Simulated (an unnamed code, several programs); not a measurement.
An ordered 4-atom cell of Ba2TeSe on the rocksalt lattice (R-3m), relaxed with PBE in the unnamed code (plane waves, PAW): the symmetry is R-3m (No. 166, trigonal); conventional cell a = 4.844 Å, c = 23.821 Å, 40.34 Å³ an atom. Se has 6 Ba at 3.36 Å; Te has 6 Ba at 3.50 Å; Ba has 3 Se at 3.36 Å and 3 Te at 3.50 Å. The cell was then scaled with its shape and fractional coordinates held, which makes it stiffer than a relaxed compression. The structure was generated, not taken from experiment, and needn't be the ground state; spin polarisation is off.

```tsv
V (Å³/atom)	E (meV/atom)
37.916	16.20
40.336	0.00
41.546	3.43
42.757	13.04
```

**Question.** Pass a cubic E = c₀ + c₁u + c₂u² + c₃u³, with u = V − 40.639 Å³, through these points.

**Answer.** c₀ = 0.22, c₁ = +1.455, c₂ = 2.398, c₃ = -0.1070 (meV and Å³).

**Question.** Where is the minimum, and what bulk modulus follows?

**Answer.** dE/du = 0 at u = -0.297, so V₀ = 40.34 Å³. B = V₀ d²E/dV² = 40.34 × (2c₂ + 6c₃u) = 40.34 × 4.987 = 201 meV/Å³, and 1 meV/Å³ is 0.16022 GPa: 32 GPa. A third-order Birch-Murnaghan fit to all five points gives 40.34 Å³ and 32 GPa.

**Question.** Predict the energy and the pressure at the withheld volume, 39.126 Å³.

**Answer.** With u = -1.513: E ≈ 3.88 meV and P = −dE/dV ≈ +1.05 GPa. The run gives 3.83 meV and, from its stress, +1.04 GPa.

Timing: 5 of the runs behind this (PBE single point; inputs of 4 atoms) took 4.3 to 5.5 s of wall time each (median 5 s), on 2 threads of Arm Neoverse V1. Launch command: `dft run input.yaml --threads 2 --pin off --max-ram 2764MiB --backend cpu --events-out ev --progress --plain --runs-dir out`. The hosts were shared, so the times are rough. The unnamed code was a development build.
